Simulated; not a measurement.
## ScSi₃ in the AuCu3-type structure

Method: PBE, scalar-relativistic; no spin polarisation; PAW, 420 eV, Γ-centred 8×8×8 mesh, 0.05 eV Gaussian smearing; PAW files: the program's generated set soft_2.

```cif
data_structure
_symmetry_space_group_name_H-M 'P 1'
_symmetry_Int_Tables_number 1
_cell_length_a 3.9656
_cell_length_b 3.9656
_cell_length_c 3.9656
_cell_angle_alpha 90.000
_cell_angle_beta 90.000
_cell_angle_gamma 90.000
_cell_volume 62.36
loop_
_atom_site_label
_atom_site_type_symbol
_atom_site_fract_x
_atom_site_fract_y
_atom_site_fract_z
_atom_site_occupancy
Sc1 Sc 0.00000 0.00000 0.00000 1
Si1 Si 0.00000 0.50000 0.50000 1
Si2 Si 0.50000 0.50000 0.00000 1
Si3 Si 0.50000 0.00000 0.50000 1
```

This is a trial structure made by placing the elements on a prototype's sites, so it needn't be the stable form.

The geometry was relaxed with PBE and stays fixed; the gap of the first row includes a band path, the others are on their meshes. A negative pressure means that the level wants a smaller cell.

```tsv
level	k-mesh	gap (eV)	P (GPa)	rough cost (core-min)
PBE	8×8×8	metal	0.0	–
```

(1) Give the gap and the pressure for PBE with spin–orbit coupling (8×8×8).

(2) And under LDA (8×8×8): gap, pressure?

(3) What do the gap and the pressure become under r²SCAN (8×8×8, 500 eV)?

(4) And under PBEsol (8×8×8): gap, pressure?

Answers:

(1) Gap zero (metallic), pressure 0.0 GPa; cost roughly 24 core-seconds.

(2) Gap zero (metallic), pressure -5.3 GPa; cost of the order of 3 core-seconds.

(3) Gap zero (metallic), pressure -1.3 GPa; cost roughly 8 core-seconds.

(4) Gap zero (metallic), pressure -3.2 GPa; cost roughly 3 core-seconds.

**Why the levels differ.**

To first order a pressure P at this geometry moves the equilibrium volume by ΔV/V ≈ P/B0, with B0 = 98 GPa from PBE's equation of state: r²SCAN −1.29/97.6 = −1.3 %, about 15.4 Å³/atom; PBEsol −3.15/97.6 = −3.2 %, about 15.1 Å³/atom; LDA −5.28/97.6 = −5.4 %, about 14.7 Å³/atom (from 15.59). These are estimates, not relaxations.

The pressures rise from LDA over PBEsol to PBE. The gradient terms favour an uneven density and so weaken the binding; PBEsol's are smaller than PBE's, and LDA has none.

The cell is a metal with an odd number of electrons, and spin polarisation wasn't tried.

Pressures are a third of the stress tensor's trace; costs are rough, on shared cores (Arm Neoverse V1).
